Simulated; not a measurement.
Method: DFT PBE, scalar-relativistic, plane waves, PAW. Each cell gets a short relaxation within its symmetry: 420 eV, a coarse mesh through Γ, smearing of 0.2 eV, at most 16 steps to 0.08 eV/Å and 0.8 GPa. No spin polarisation. Energies are free energies per atom, good to about 0.1 eV/atom between metallic cells, end volumes are rough, and groups of ends are read at 0.1 Å.

Two trial cells of ZnS7, not yet relaxed:

A.

```
Zn S
1.0
     5.63678    0.00000    0.00000
     0.00000    5.63678    0.00000
     0.00000    0.00000    6.42723
Zn S
1 7
Direct
  0.00000 0.00000 0.46853
  0.50000 0.00000 0.39458
  0.00000 0.50000 0.39458
  0.33132 0.33132 0.07468
  0.66868 0.66868 0.07468
  0.66868 0.33132 0.07468
  0.33132 0.66868 0.07468
  0.50000 0.50000 0.64811
```

B.

```
Zn S
1.0
     5.55000    0.00000    0.00000
     0.00000    5.55000    0.00000
     0.00000    0.00000    5.55000
Zn S
1 7
Direct
  0.00000 0.00000 0.00000
  0.50000 0.00000 0.00000
  0.50000 0.00000 0.50000
  0.50000 0.50000 0.50000
  0.00000 0.50000 0.50000
  0.50000 0.50000 0.00000
  0.00000 0.50000 0.00000
  0.00000 0.00000 0.50000
```

**Question.** Which is lower as given, and which after relaxing?

**Answer.** As given, B is lower by 0.38 eV/atom. Relaxed, A is lower by 0.22 eV/atom, so the order turns round. A goes from P4mm at 25.5 Å³/atom to P4mm at 22.3 Å³/atom and gains 0.79 eV/atom. B goes from Pm-3m at 21.4 Å³/atom to Pm-3m at 17.0 Å³/atom and gains 0.19 eV/atom. The closest pair in A goes from S–S at 1.90 Å to S–S at 2.18 Å. The closest pair in B goes from Zn–S and S–S at 2.77 Å to Zn–S and S–S at 2.57 Å. At the end: counting S atoms around Zn (those within 1.25 times the shortest such distance or 1.15 times the sum of covalent radii), A has Zn 4 and B has Zn 6. A holds S–S units of three or more atoms (shortest 2.18 Å); in B the shortest S–S distance is 2.57 Å, near bonding range too. The lowest end among all the guesses of this search lies 0.24 eV/atom under the better of the two.

Weakly bound directions are ill-defined at this level, which has no dispersion term (P4mm), and this can change margins and order among such cells.

Of two of the runs behind this (PBE cell relaxation; inputs of 8 atoms), the shorter needed 9.3 s of wall time and the longer 68 s, on one thread of Arm Neoverse V2. Launch command: `dft run input.yaml --threads 1 --pin off --max-ram 2560MiB --backend cpu --events-out ev --progress --plain --runs-dir out`. The hosts were shared with other jobs. The program was a development build.
